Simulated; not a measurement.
Theory: DFT PBE, scalar-relativistic, plane waves, PAW. Cutoff 420 eV, Γ-centred meshes of about 0.25 Å⁻¹ or finer for metals and 0.3 Å⁻¹ for insulators (2π included), Gaussian smearing. No spin polarisation.

This relaxed B3As4 cell comes from a structure search over trial cells.

```
CELL_PARAMETERS angstrom
3.40744 0.00000 0.00000
-1.70372 2.95093 0.00000
0.00000 0.00000 10.54908
ATOMIC_POSITIONS crystal
B 0.00000 0.00000 0.08274
B 0.00000 0.00000 0.91726
B 0.00000 0.00000 0.50000
As 0.33333 0.66667 0.38978
As 0.66667 0.33333 0.61022
As 0.66667 0.33333 0.85141
As 0.33333 0.66667 0.14859
```

Wave vectors count in units of this cell's reciprocal vectors.

Problem. Is this structure dynamically stable, and if not, what does it turn into?

Solution. No. The phonons on a 3×3×1 q mesh of the computed 7-atom cell go imaginary, to 149i cm⁻¹ at q = (0.00, 0.00, 0.00). (Phonon run: 12×12×4 k mesh, Gaussian smearing of 0.10 eV.) With atoms moved at random and symmetry off, it falls by 119 meV/atom into Cm (No. 8). Conventional cell: a = 5.945 Å, b = 3.369 Å, c = 10.911 Å, β = 102.0°. B on its first site is surrounded by 1 B at 1.75 Å and 3 As at 2.08–2.10 Å; around B on its second site lie 1 B at 1.75 Å and 3 As at 2.07–2.09 Å; B on its third site is surrounded by 4 As at 2.08–2.10 Å; As on its first site has 1 B at 2.10 Å and 1 As at 2.52 Å; 3 more sites not described.

```cif
data_structure
_symmetry_space_group_name_H-M 'Cm'
_symmetry_Int_Tables_number 8
_cell_length_a 5.9452
_cell_length_b 3.3695
_cell_length_c 10.9105
_cell_angle_alpha 90.000
_cell_angle_beta 101.974
_cell_angle_gamma 90.000
_cell_volume 213.81
loop_
_atom_site_label
_atom_site_type_symbol
_atom_site_symmetry_multiplicity
_atom_site_Wyckoff_symbol
_atom_site_fract_x
_atom_site_fract_y
_atom_site_fract_z
_atom_site_occupancy
B1 B 2 a 0.58202 0.50000 0.07583 1
B2 B 2 a 0.00842 0.00000 0.91192 1
B3 B 2 a 0.88575 0.00000 0.54848 1
As1 As 2 a 0.70266 0.00000 0.36161 1
As2 As 2 a 0.24035 0.00000 0.61202 1
As3 As 2 a 0.31634 0.00000 0.84835 1
As4 As 2 a 0.77462 0.00000 0.14179 1
```

An odd number of electrons in the primitive cell allows no gap without spin; a larger cell or a magnetic state could open one. Phonons of metals hang on the k mesh and the smearing.

Wall-clock times, where recorded: PBE cell relaxation (2 runs, 7 atoms), 59 s to 4.2 min each on one thread; PBE phonon run, 15 min on 3 threads. They ran on Intel Xeon Platinum 8375C (Ice Lake). Launch command of the longest: `dft run input.yaml --threads 3 --pin off --max-ram 7680MiB --backend cpu --events-out ev --progress --plain --runs-dir out`. The times give a sense of scale, and aren't a controlled comparison. The hosts were shared with other jobs. The program was a development build.
